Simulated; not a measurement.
Level of theory: DFT PBE, scalar-relativistic, plane waves, PAW. All cells share a 420 eV cutoff and Γ-centred k meshes spaced about 0.3 Å⁻¹ or finer (0.25 for metals, 2π included). No spin polarisation.

This relaxed LaH cell comes from a structure search over trial cells.

```cif
data_structure
_symmetry_space_group_name_H-M 'Fm-3m'
_symmetry_Int_Tables_number 225
_cell_length_a 5.2647
_cell_length_b 5.2647
_cell_length_c 5.2647
_cell_angle_alpha 90.000
_cell_angle_beta 90.000
_cell_angle_gamma 90.000
_cell_volume 145.92
loop_
_atom_site_label
_atom_site_type_symbol
_atom_site_symmetry_multiplicity
_atom_site_Wyckoff_symbol
_atom_site_fract_x
_atom_site_fract_y
_atom_site_fract_z
_atom_site_occupancy
La1 La 4 a 0.00000 0.00000 0.00000 1
H1 H 4 b 0.50000 0.00000 0.00000 1
```

Problem. Is it a true minimum?

Solution. As far as tested, yes. The phonons on a 4×4×4 q mesh of the computed 2-atom cell show no imaginary mode. (Phonon run: 16×16×16 k mesh, Gaussian smearing of 0.10 eV.) After random moves of the atoms it relaxes back. The optical modes at Γ lie at 655 cm⁻¹, and the highest mode on the mesh lies at 729 cm⁻¹. The cell is of the rock salt type. Around La lie 6 H at 2.63 Å; H is surrounded by 6 La at 2.63 Å. The phonon run warned that its eigensolver hadn't fully converged.

Phonons of metals hang on the k mesh and the smearing.

Wall time of the runs, where recorded: PBE cell relaxation (2 atoms), 13 s on one thread; PBE phonon run, 8.5 min on 3 threads. They ran on Arm Neoverse V1. Launch command of the longer: `dft run input.yaml --threads 3 --pin off --max-ram 7680MiB --backend cpu --events-out ev --progress --plain --runs-dir out`. Each time covers all that its run computed. The hosts were shared, so the times are rough. The program was a development build.
